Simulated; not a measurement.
Input

```yaml
crystal:
  lattice:
    - [0.0, 5.7479989184, 5.7479989184]
    - [5.7479989184, 0.0, 5.7479989184]
    - [5.7479989184, 5.7479989184, 0.0]
  atoms:
    - { symbol: Cs, position: [0.125, 0.125, 0.125] }
    - { symbol: Cs, position: [0.875, 0.875, 0.875] }
hamiltonian:
  xc: r2scan
  pseudopotentials:
    kind: paw
    paw:
      Cs: "pseudopotentials/Cs.paw"
basis:
  ecutwfc: 500
  fft_grid_basis: typed
kpoints:
  mp_grid: { grid: [6, 6, 6], shift: [0, 0, 0] }
magnetization:
  spin_polarized: false
scf:
  occupations: { method: fermi_dirac, width: 0.1 }
  lower_state_search: "off"
output:
  stress: true
  write_density: true
  write_potential: true
  elf: true
  volumetric_format: npy
```

Output

```
Engine: dft, x86_64-unknown-linux-gnu
Pseudopotentials: kind: paw
Pseudopotential: Cs, paw, valence charge 9, recommended cutoff 500 eV (meta_gga) 
Functional definition: r2SCAN
  parameter k0 = 0.174
  parameter k1 = 0.065
  parameter a1 = 4.9479
  exchange = r2scan_x(k0 = k0, k1 = k1, a1 = a1)
  correlation = r2scan_c
Crystal: 2 atoms, lattice volume = 379.822 Å³
Basis set: ecut = 500 eV, 9577 PW (Γ), exchange–correlation on 240×240×240 points (64 copies of the dense FFT grid, shifted against one another)
Bands: 13, of which v1, the nominal top of the filled ones, is band 9 counted from 1 (8 counted from 0)
Symmetry: 48 space group operations
Space group: Fd-3m (ITA 227), of the structure as read, at distance tolerance 7.2e-5 Å
k-points: 16 of 216
Non-local potential: Cs, projectors of the file, l = 0: 3, l = 1: 2, l = 2: 2, l = 3: 2
PAW form: soft (Blöchl's): semilocal exchange-correlation on the pseudo side does not see the compensation charge
PAW frozen core: Cs, regenerated for the run's functional (the file was generated under x = pbe(κ = 0.804, μ = 0.2195149727645171), c = pbe(β = 0.06672455060314922))
PAW one-centre angular grid: Cs, 302 points (default); XC on 160 Gauss nodes
Initial density: superposition of atomic densities (neutral atoms: chi_scale 0, normalization atom), corrected by the library's trained network
Initial wavefunctions: pseudopotential atomic-orbital guess
Functional: x = r2scan, c = r2scan; τ floored in thin density (d = 2e-4 eV/Å³)
SCF iter   1: F=-11371.283763 eV  HF=-11371.290032 eV  |F-HF|=6.27e-3  |Δ(HF+E_count)|=         —  Δρ=1.88e-3  dr2=3.95e-2  dr2_τ=4.20e-4  ethr=1.77e-3  ⟨swp⟩=6.3  Hψ=1437  notcnv=0
SCF iter   2: F=-11371.293395 eV  HF=-11371.291684 eV  |F-HF|=1.71e-3  |Δ(HF+E_count)|=   1.65e-3  Δρ=6.68e-4  dr2=5.90e-3  dr2_τ=1.95e-4  ethr=2.19e-4  ⟨swp⟩=2.0  Hψ=608  notcnv=0
SCF iter   3: F=-11371.294083 eV  HF=-11371.293355 eV  |F-HF|=7.28e-4  |Δ(HF+E_count)|=   1.67e-3  Δρ=2.41e-4  dr2=1.06e-3  dr2_τ=1.24e-5  ethr=3.28e-5  ⟨swp⟩=3.0  Hψ=460  notcnv=0
SCF iter   4: F=-11371.294538 eV  HF=-11371.294431 eV  |F-HF|=1.07e-4  |Δ(HF+E_count)|=   1.08e-3  Δρ=5.73e-5  dr2=6.39e-5  dr2_τ=4.51e-7  ethr=5.89e-6  ⟨swp⟩=2.0  Hψ=411  notcnv=0
SCF iter   5: F=-11371.294545 eV  HF=-11371.294541 eV  |F-HF|=3.76e-6  |Δ(HF+E_count)|=   1.10e-4  Δρ=1.20e-5  dr2=2.08e-6  dr2_τ=3.41e-8  ethr=3.55e-7  ⟨swp⟩=2.9  Hψ=363  notcnv=0
SCF iter   6: F=-11371.294548 eV  HF=-11371.294548 eV  |F-HF|=2.71e-7  |Δ(HF+E_count)|=   7.15e-6  Δρ=1.54e-6  dr2=3.14e-8  dr2_τ=7.88e-10  ethr=5.56e-10  ⟨swp⟩=12.1  Hψ=2146  notcnv=0
SCF 1 converged in 6 iterations: F = -11371.294548 eV  dr2 = 3.14e-8
SCF converged after 6 iterations
Free energy (F): -11371.294548 eV
Harris-Foulkes:  -11371.294548 eV  (|F-HF|=2.71e-7)
Internal energy: -11371.224283 eV  (E = F + TS)
E sigma→0 (E₀):  -11371.259416 eV
Entropy (-TS):   -0.070265 eV (-35.133 meV/atom)
Fermi energy:    0.693399 eV
--- Per-component energies (eV) ---
  E_band       = -231.210566
  E_kinetic    = 280.606944
  E_local      = -1038.770858  (includes V_loc(G=0)·N_el)
  E_nonlocal   = 58.649409
  E_hartree    = 382.152224
  E_xc         = -320.769776
  E_vxc        = -270.050286  (∫ρ·V_xc dr)
  E_paw        = -10186.653385  (= ΣΔE_a)
  E_vpaw       = -39.660526  (= ΣTr[D̂ρ^β])
  E_aug_tail   = -0.000000  (compensation charges beyond the density's cutoff)
  E_vtau       = 13.706440  (kinetic-family band-sum trace: ∫τ·v_τ [+ j·A + Jᵃ·Aᵃ] dr)
  E_ewald      = -546.538599
  E_core_change = 0.099758  (= ΣΔE_core)
  E_smearing   = -0.070265  (= −TS)
  E_closure    = -0.000000  (closes the sum)
  Σ components = -11371.294548   (vs F -11371.294548, Δ=0.00e0)
--- Stress (GPa, compression-positive) ---
       -0.014593      -0.000000      -0.000000
       -0.000000      -0.014593      -0.000000
        0.000000       0.000000      -0.014593
  P = ⅓ Tr σ = -0.0146 GPa (-0.146 kbar)
--- Band table (eV; the first three rows and the last of 16) ---
  k-point 0: bands = ["-24.6523", "-24.6374", "-11.1221", "-11.1221", "-11.1221", "-11.0365", "-11.0365", "-11.0365", "-0.6506", "2.1580", "2.1580", "2.1642", "2.1642"]
  k-point 1: bands = ["-24.6516", "-24.6381", "-11.1245", "-11.1245", "-11.1215", "-11.0376", "-11.0341", "-11.0341", "-0.5280", "1.8605", "2.0222", "2.0222", "2.3193"]
  k-point 2: bands = ["-24.6498", "-24.6399", "-11.1290", "-11.1290", "-11.1204", "-11.0398", "-11.0296", "-11.0296", "-0.1819", "1.1791", "1.9300", "1.9300", "2.2074"]
  k-point 15: bands = ["-24.6448", "-24.6448", "-11.1403", "-11.1403", "-11.0803", "-11.0803", "-11.0187", "-11.0187", "0.8191", "0.8191", "1.2225", "1.2225", "2.3334"]
```

Launched by

```sh
dft run input.yaml --threads 1 --pin off --max-ram 3584MiB --backend cpu --events-out ev --progress --plain --runs-dir out
```

On 1 thread of Intel(R) Xeon(R) Platinum 8259CL CPU @ 2.50GHz (Skylake/Cascade Lake) (shared host) this took about 38 s of wall time and 37 s of CPU time.
